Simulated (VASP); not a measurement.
# SnGe7 (Amm2) in VASP: further runs

One crystal, SnGe7, is run at these levels: TB-mBJ, PBEsol; tasks: band structure.

Program: VASP 6.6.1. These are calculated values, not measurements. Logs are shortened: lines on timing, memory, paths and dates and some standing lists are left out, and cuts for length are marked.

## Step 1: Starting point

Symmetry: Amm2, No. 38, orthorhombic system. Conventional cell: a = 4.088 Å, b = 8.193 Å, c = 11.601 Å, α = 90.00°, β = 90.00°, γ = 90.00°. Sn (site symmetry mm2) has 4 Ge at 2.57 to 2.60 Å as nearest neighbours. Around Ge (site symmetry m) lie 4 Ge at 2.44 to 2.51 Å. Around Ge (site symmetry mm2) lie 4 Ge at 2.47 to 2.51 Å. Around Ge (site symmetry mm2) lie 2 Ge at 2.44 Å and 2 Sn at 2.57 Å. Around Ge (site symmetry m) lie 3 Ge at 2.47 to 2.48 Å and 1 Sn at 2.60 Å. Ge (site symmetry mm2) has 4 Ge at 2.51 Å as nearest neighbours.

The cell was built by a generator and needn't be a form met in nature.

## Step 2: Band structure, TB-mBJ

Contents of POSCAR:

```
SnGe7                                   
1.0
   -0.0063261107      5.7871292874     -5.8003695442
    5.7808031767      5.7808031767      0.0000000000
    5.7871292874     -0.0063261107     -5.8003695442
  Sn              Ge            
     2    14
Direct
     0.5003662318305058    0.9996337681694942    0.5003662318305058
     0.5003662318305058    0.4996337681694942    0.5003662318305058
     0.0003513480525039    0.0000246590477528    0.4995993338519976
     0.0003513480525039    0.5000246590477527    0.4995993338519976
     0.4995993338519976    0.0000246590477528    0.0003513480525039
     0.4995993338519976    0.5000246590477527    0.0003513480525039
     0.0005399913318569    0.9994600086681432    0.0005399913318569
     0.0005399913318569    0.4994600086681431    0.0005399913318569
     0.3653837923231977    0.3846162076768023    0.3653837923231977
     0.3653837923231977    0.8846162076768024    0.3653837923231977
     0.8883275263375265    0.3708155377447801    0.3700413981729062
     0.8883275263375265    0.8708155377447802    0.3700413981729062
     0.3700413981729062    0.3708155377447801    0.8883275263375265
     0.3700413981729062    0.8708155377447802    0.8883275263375265
     0.8753903780994983    0.3746096219005015    0.8753903780994983
     0.8753903780994983    0.8746096219005017    0.8753903780994983
```

Contents of INCAR.step1:

```
PREC     = Accurate       # precision mode
ENCUT    = 520            # plane-wave cutoff, eV
EDIFF    = 1E-5           # SCF threshold, eV
ISMEAR   = 0              # smearing method
SIGMA    = 0.03           # smearing width, eV
LREAL    = False          # projectors in reciprocal space
LASPH    = True           # aspherical terms in the spheres
NELM     = 80             # most SCF steps
ALGO     = Normal         # electronic algorithm
ISIF     = 2              # what is computed and relaxed
LWAVE    = True           # write WAVECAR
LCHARG   = False          # write CHGCAR
NBANDS   = 126            # bands
KPAR     = 4            
GGA      = PE             # functional
```

Contents of INCAR.step2:

```
PREC     = Accurate       # precision mode
ENCUT    = 520            # plane-wave cutoff, eV
EDIFF    = 1E-7           # SCF threshold, eV
ISMEAR   = 0              # smearing method
SIGMA    = 0.03           # smearing width, eV
LREAL    = False          # projectors in reciprocal space
LASPH    = True           # aspherical terms in the spheres
NELM     = 80             # most SCF steps
ALGO     = Normal         # electronic algorithm
ISIF     = 2              # what is computed and relaxed
LWAVE    = False          # write WAVECAR
LCHARG   = False          # write CHGCAR
METAGGA  = MBJ            # meta-GGA
NBANDS   = 126            # bands
KPAR     = 4            
ISTART   = 1
```

Contents of KPOINTS:

```
regular mesh
0
Gamma
  6 6 6
```

Contents of KPOINTS_OPT:

```
explicit points
6
Reciprocal
 0.0000000000  0.0000000000  0.0000000000 1
 0.3750000000  0.3750000000  0.7500000000 1
 0.5000000000  0.5000000000  0.5000000000 1
 0.6250000000  0.2500000000  0.6250000000 1
 0.5000000000  0.2500000000  0.7500000000 1
 0.5000000000  0.0000000000  0.5000000000 1
```

Potentials or basis: VASP PAW PBE potentials, release 64 (Sn_d, Ge_d).

Run with:

```console
$ cat potpaw_PBE.64/Sn_d/POTCAR potpaw_PBE.64/Ge_d/POTCAR > POTCAR
$ cp INCAR.step1 INCAR
$ mpirun -np 4 vasp_std > vasp.out
$ cp INCAR.step2 INCAR
$ mpirun -np 4 vasp_std > vasp.out
```

OUTCAR:

```text
PREC = Accurate
   ENCUT = 520
   EDIFF = 1E-7
   ISMEAR = 0
   LREAL = False
   LASPH = True
   NELM = 80
   ISIF = 2
   METAGGA = MBJ
   ISTART = 1

 ion  position               nearest neighbor table
   1  0.500  1.000  0.500-   9 2.57  10 2.57  12 2.60  14 2.60
   2  0.500  0.500  0.500-   9 2.57  10 2.57  11 2.60  13 2.60
   3  0.000  0.000  0.500-  10 2.44  11 2.48  12 2.48  16 2.51
   4  0.000  0.500  0.500-   9 2.44  12 2.48  11 2.48  15 2.51
   5  0.500  0.000  0.000-  10 2.44  13 2.48  14 2.48  16 2.51
   6  0.500  0.500  0.000-   9 2.44  14 2.48  13 2.48  15 2.51
[... 8 lines left out ...]
  15  0.875  0.375  0.875-   8 2.51   7 2.51   4 2.51   6 2.51
  16  0.875  0.875  0.875-   7 2.51   8 2.51   3 2.51   5 2.51

  LATTYP: Found a body centered orthorhombic cell.
 ALAT       =     8.1752902539
 B/A-ratio  =     1.0021886615
 C/A-ratio  =     1.4190002713

  Lattice vectors:

 A1 = (   5.7871292874,  -0.0063261107,   5.8003695442)
 A2 = (  -5.7871292874,   0.0063261107,   5.8003695442)
 A3 = (   0.0063261107,  -5.7871292874,  -5.8003695442)

Analysis of symmetry for initial positions (statically):
=====================================================================
 Subroutine PRICEL returns following result:

  LATTYP: Found a base centered orthorhombic cell.
 ALAT       =     8.1931831970
 B/A-ratio  =     1.4159013426
 C/A-ratio  =     0.4989080591

  Lattice vectors:

 A1 = (   2.8967276990,  -2.8967276990,   5.8003695442)
 A2 = (   2.8967276990,  -2.8967276991,  -5.8003695442)
 A3 = (   2.8904015884,   2.8904015884,   0.0000000000)

   2 primitive cells build up your supercell.

 Routine SETGRP: Setting up the symmetry group for a
 body centered orthorhombic supercell.

 Subroutine GETGRP returns: Found  4 space group operations
 (whereof  4 operations were pure point group operations)
 out of a pool of  8 trial point group operations.

The static configuration has the point symmetry C_2v.

Analysis of symmetry for dynamics (positions and initial velocities):
=====================================================================
 Subroutine PRICEL returns following result:

  LATTYP: Found a base centered orthorhombic cell.
 ALAT       =     8.1931831970
 B/A-ratio  =     1.4159013426
 C/A-ratio  =     0.4989080591

  Lattice vectors:

 A1 = (   2.8967276990,  -2.8967276990,   5.8003695442)
 A2 = (   2.8967276990,  -2.8967276991,  -5.8003695442)
 A3 = (   2.8904015884,   2.8904015884,   0.0000000000)

   2 primitive cells build up your supercell.

 Routine SETGRP: Setting up the symmetry group for a
 body centered orthorhombic supercell.

 Subroutine GETGRP returns: Found  4 space group operations
 (whereof  4 operations were pure point group operations)
 out of a pool of  8 trial point group operations.

The dynamic configuration has the point symmetry C_2v.

 Subroutine INISYM returns: Found  4 space group operations
 (whereof  4 operations are pure point group operations),
 and found     2 'primitive' translations

----------------------------------------------------------------------------------------

                                     Primitive cell

  volume of cell :     194.2592

  direct lattice vectors                    reciprocal lattice vectors
     2.896727699 -2.896727699  5.800369544     0.086304281 -0.086304281  0.086201404
     2.896727699 -2.896727699 -5.800369544     0.086304281 -0.086304281 -0.086201404
     2.890401588  2.890401588  0.000000000     0.172986343  0.172986343 -0.000000000

  length of vectors
     7.101151285  7.101151285  4.087645127     0.149424027  0.149424027  0.244639632

  position of ions in fractional coordinates (direct lattice)
     0.499633768  0.500366232  0.000000000
     0.999648652  0.499599334  0.500000000
     0.500400666  0.000351348  0.500000000
     0.999460009  0.000539991  0.000000000
     0.634616208  0.365383792  0.500000000
     0.111672474  0.370041398  0.000000000
     0.629958602  0.888327526  0.000000000
     0.124609622  0.875390378  0.500000000

  ion indices of the primitive-cell ions
   primitive index   ion index
                 1           1
                 2           3
                 3           5
                 4           7
                 5          10
                 6          12
                 7          14
                 8          16

----------------------------------------------------------------------------------------

 KPOINTS: regular mesh

Automatic generation of k-mesh.
 Grid dimensions read from file:
 generate k-points for:    6    6    6

 Generating k-lattice:

  Cartesian coordinates                     Fractional coordinates (reciprocal lattice)
    -0.014384047  0.014384047 -0.014366901     0.166666667  0.000000000  0.000000000
     0.014415529  0.014415529  0.014366901     0.000000000  0.166666667  0.000000000
     0.014384047 -0.014384047 -0.014366901     0.000000000  0.000000000  0.166666667

  Length of vectors
     0.024904004  0.024940384  0.024904004

  Shift w.r.t. Gamma in fractional coordinates (k-lattice)
     0.000000000  0.000000000  0.000000000

 Subroutine IBZKPT returns following result:
 ===========================================

 Found     46 irreducible k-points:

 Following reciprocal coordinates:
            Coordinates               Weight
  0.000000  0.000000  0.000000      1.000000
  0.166667  0.000000 -0.000000      4.000000
  0.333333  0.000000 -0.000000      4.000000
  0.500000  0.000000 -0.000000      2.000000
  0.000000  0.166667  0.000000      4.000000
  0.166667  0.166667 -0.000000      4.000000
[... 16 lines left out ...]
  0.500000  0.000000  0.166667      4.000000
 -0.333333  0.000000  0.166667      4.000000
 [... further k-points ...]
   k-points           NKPTS =     46   k-points in BZ     NKDIM =     46   number of bands    NBANDS=    126
   number of dos      NEDOS =    301   number of ions     NIONS =     16
   total plane-waves  NPLWV = 262144
   dimension x,y,z NGX =    64 NGY =   64 NGZ =   64
   dimension x,y,z NGXF=   128 NGYF=  128 NGZF=  128
   ions per type =               2  14
   NGX,Y,Z   is equivalent  to a cutoff of  12.99, 13.01, 12.99 a.u.
   NGXF,Y,Z  is equivalent  to a cutoff of  25.97, 26.03, 25.97 a.u.
 SYSTEM =  unknown system
   PREC   = accura    normal or accurate (medium, high low for compatibility)
   ISTART =      1    job   : 0-new  1-cont  2-samecut
   ICHARG =      0    charge: 1-file 2-atom 10-const
   ISPIN  =      1    spin polarized calculation?
   LNONCOLLINEAR =      F non collinear calculations
   LSORBIT =      F    spin-orbit coupling
   LASPH  =      T    aspherical Exc in radial PAW
   ENCUT  =  520.0 eV  38.22 Ry    6.18 a.u.  15.23 15.20 15.23*2*pi/ulx,y,z
   NELM   =     80;   NELMIN=  2; NELMDL=  0     # of ELM steps
   EDIFF  = 0.1E-06   stopping-criterion for ELM
   LREAL  =      F    real-space projection
   EDIFFG = 0.1E-05   stopping-criterion for IOM
   NSW    =      0    number of steps for IOM
   IBRION =     -1    ionic relax: 0-MD 1-quasi-New 2-CG
   NFREE  =      0    steps in history (QN), initial steepest desc. (CG)
   ISIF   =      2    stress and relaxation
   ISYM   =      2    0-nonsym 1-usesym 2-fastsym
   POTIM  = 0.5000    time-step for ionic-motion
   TEBEG  =    0.0;   TEEND  =   0.0 temperature during run
   PSTRESS=    0.0 pullay stress
   NELECT =     224.0000    total number of electrons
   NUPDOWN=      -1.0000    fix difference up-down
   EMIN   =  10.00;   EMAX   =-10.00  energy-range for DOS
   EFERMI =   0.00;   METHOD = LEGACY
   ISMEAR =     0;   SIGMA  =   0.03  broadening in eV -4-tet -1-fermi 0-gaus
   EFERMI_NEDOS =   21; number of points for ismear=-14 and -15
   IALGO  =     38    algorithm
   IMIX   =      4    mixing-type and parameters
     AMIX     =   0.40;   BMIX     =  1.00
     AMIX_MAG =   1.60;   BMIX_MAG =  1.00
  volume/ion in A,a.u.               =      24.28       163.87
  Fermi-wavevector in a.u.,A,eV,Ry     =   1.362554  2.574853 25.259936  1.856553
  Thomas-Fermi vector in A             =   2.489033
   LORBIT       =      0    0 simple, 1 ext, 2 COOP (PROOUT), +10 PAW based schemes
   METAGGA = MBJ    functional components
   LHFCALC =     F    Hartree Fock is set to
   AEXX    =    0.0000 exact exchange contribution
   IVDW    =     0    specifies the selected vdW correction
   LEPSILON=     F    determine dielectric tensor
   LRPA    =     F    only Hartree local field effects (RPA)
 non-spin polarized calculation
 Gauss-broadening in eV      SIGMA  =   0.03
  energy-cutoff  :      520.00
  volume of cell :      388.52
 maximum number of plane-waves:     10483
 NGX is ok and might be reduce to    64
   NGX = 31   NGY = 31   NGZ = 31

 number of electron     223.9999967 magnetization

 Free energy of the ion-electron system (eV)
  ---------------------------------------------------
  ext. energy  EPLUGINS =         0.00000000
  ---------------------------------------------------
  free energy    TOTEN  =      2125.76998466 eV

  energy without entropy =     2125.76998874  energy(sigma->0) =     2125.76998670

 E-fermi :   5.1429     XC(G=0): -11.1563

 val. band max:        5.0849867922   @ k =   0.0000   0.0000   0.0000
 cond. band min:       5.2003024277   @ k =   0.0000   0.0000   0.0000
 fundamental gap:      0.1153156354
 Fermi energy:         5.1428868389

 k-point     1 :       0.0000    0.0000    0.0000
  band No.  band energies     occupation
      1     -20.2103      2.00000
      2     -20.2060      2.00000
      3     -20.1971      2.00000
      4     -20.1914      2.00000
      5     -20.1873      2.00000
      6     -20.1838      2.00000
[... 116 lines left out ...]
    123       6.5301      0.00000
    124       7.7689      0.00000

 k-point     2 :       0.1667    0.0000   -0.0000
  band No.  band energies     occupation
      1     -20.2104      2.00000
      2     -20.2067      2.00000
      3     -20.1979      2.00000
      4     -20.1924      2.00000
      5     -20.1880      2.00000
      6     -20.1846      2.00000
[... 2910 lines left out ...]
    123       8.3740      0.00000
    124       8.4472      0.00000

 [... further k-points ...]

 [bands above 124 left out]

------------------------ aborting loop because EDIFF is reached ----------------------------------------

  FORCE on cell =-STRESS in cart. coord.  units (eV):
  Direction    XX          YY          ZZ          XY          YZ          ZX
  --------------------------------------------------------------------------------------
  -------------------------------------------------------------------------------------
  Total    -1638.1349655  -1638.1349655  -1638.2211615      0.3667452     -0.0000000      0.0000000
  in kB    -6755.3639637  -6755.3639637  -6755.7194200      1.5123890     -0.0000000      0.0000000
  external PRESSURE =   -6755.4824491 kB  Pullay stress =       0.0000000 kB

 VOLUME and BASIS-vectors are now :
 -----------------------------------------------------------------------------
  energy-cutoff  :      520.00
  volume of cell :      388.52
      direct lattice vectors                 reciprocal lattice vectors
    -0.006326111  5.787129287 -5.800369544    -0.086304281  0.086304281 -0.086201404
     5.780803177  5.780803177  0.000000000     0.086493171  0.086493171  0.086201404
     5.787129287 -0.006326111 -5.800369544     0.086304281 -0.086304281 -0.086201404

 POSITION                                       TOTAL-FORCE (eV/Angst)
 -----------------------------------------------------------------------------------
      8.67120      8.67120     -5.80462         0.000000      0.000000      0.167854
      5.78080      5.78080     -5.80462         0.000000      0.000000      0.167854
      2.89139     -0.00098     -2.89990        -0.297479      0.297479      0.048113
      5.78179      2.88942     -2.89990        -0.297479      0.297479      0.048113
     -0.00098      2.89139     -2.89990         0.297479     -0.297479      0.048113
      2.88942      5.78179     -2.89990         0.297479     -0.297479      0.048113
[... 8 lines left out ...]
      7.22600      7.22600    -10.15518         0.000000      0.000000     -0.082639
     10.11641     10.11641    -10.15518         0.000000      0.000000     -0.082639
 -----------------------------------------------------------------------------------
    total drift:                                0.000029      0.000029     -0.258942

  FREE ENERGIE OF THE ION-ELECTRON SYSTEM (eV)
  ---------------------------------------------------
  free  energy   TOTEN  =      2125.7699846628 eV

  energy  without entropy=     2125.7699887428  energy(sigma->0) =     2125.76998670
```

Wall time 41 min (4 MPI ranks of AMD EPYC 9R45 (Zen 5), shared host); peak memory 2.5 GiB.

What came out:

| Quantity | Value |
| --- | --- |
| Band gap on the k mesh | 0.12 eV |
| Band gap along the path | 0.12 eV |

Levels at points of the mesh, in eV from the valence-band top:
```csv
k point,band 109,band 110,band 111,band 112,band 113,band 114,band 115,band 116
"(0.00, 0.00, 0.00)",-1.11,-0.04,-0.02,0.00,0.12,0.30,0.36,0.63
"(0.50, 0.00, 0.00)",-1.08,-1.06,-0.65,-0.49,0.62,1.19,1.53,1.55
"(0.00, 0.50, 0.00)",-0.82,-0.82,-0.80,-0.80,0.87,0.87,1.66,1.66
"(0.50, 0.50, 0.00)",-1.43,-1.43,-1.29,-1.29,1.31,1.31,2.12,2.12
"(0.50, 0.00, 0.50)",-1.66,-1.64,-1.23,-0.99,1.27,1.36,1.93,1.97
```

Caveat: the PAW data sets were made with another functional, which shifts forces and pressure a little; spin-orbit coupling is left out, which moves the levels of the heavy elements.

## Step 3: Band structure, TB-mBJ, spin-orbit coupling, no magnetisation

POSCAR is that of step 2.

Changes to INCAR.step1 since step 2:

```diff
@@ -12,3 +12,7 @@
 LCHARG   = False          # write CHGCAR
-NBANDS   = 126            # bands
+MAGMOM   = 0 0 0 0 0 0 0 0 0 0 0 0 0 0 0 0 0 0 0 0 0 0 0 0 0 0 0 0 0 0 0 0 0 0 0 0 0 0 0 0 0 0 0 0 0 0 0 0 # initial moments
+LORBIT   = 11             # projections on sites
+LSORBIT  = True           # spin-orbit coupling
+GGA_COMPAT= False        
+NBANDS   = 252            # bands
 KPAR     = 4
```

Changes to INCAR.step2 since step 2:

```diff
@@ -12,4 +12,8 @@
 LCHARG   = False          # write CHGCAR
+MAGMOM   = 0 0 0 0 0 0 0 0 0 0 0 0 0 0 0 0 0 0 0 0 0 0 0 0 0 0 0 0 0 0 0 0 0 0 0 0 0 0 0 0 0 0 0 0 0 0 0 0 # initial moments
+LORBIT   = 11             # projections on sites
+LSORBIT  = True           # spin-orbit coupling
+GGA_COMPAT= False        
 METAGGA  = MBJ            # meta-GGA
-NBANDS   = 126            # bands
+NBANDS   = 252            # bands
 KPAR     = 4
```

Contents of KPOINTS:

```
regular mesh
0
Gamma
  4 4 4
```

KPOINTS_OPT is that of step 2.

Potentials or basis: VASP PAW PBE potentials, release 64 (Sn_d, Ge_d).

Run with:

```console
$ cat potpaw_PBE.64/Sn_d/POTCAR potpaw_PBE.64/Ge_d/POTCAR > POTCAR
$ cp INCAR.step1 INCAR
$ mpirun -np 4 vasp_ncl > vasp.out
$ cp INCAR.step2 INCAR
$ mpirun -np 4 vasp_ncl > vasp.out
```

Run time: 2.7 h. Hardware: 4 MPI ranks of AMD EPYC 9R45 (Zen 5), shared host; peak memory 5.8 GiB.

It converged, with:

* Valence electrons inside the program's atomic spheres: Sn 12.37; Ge 12.22, 12.21, 12.30, 12.24, 12.19

Caveat: the PAW data sets were made with another functional, which shifts forces and pressure a little.

(Part 1 of 2 ends here.)
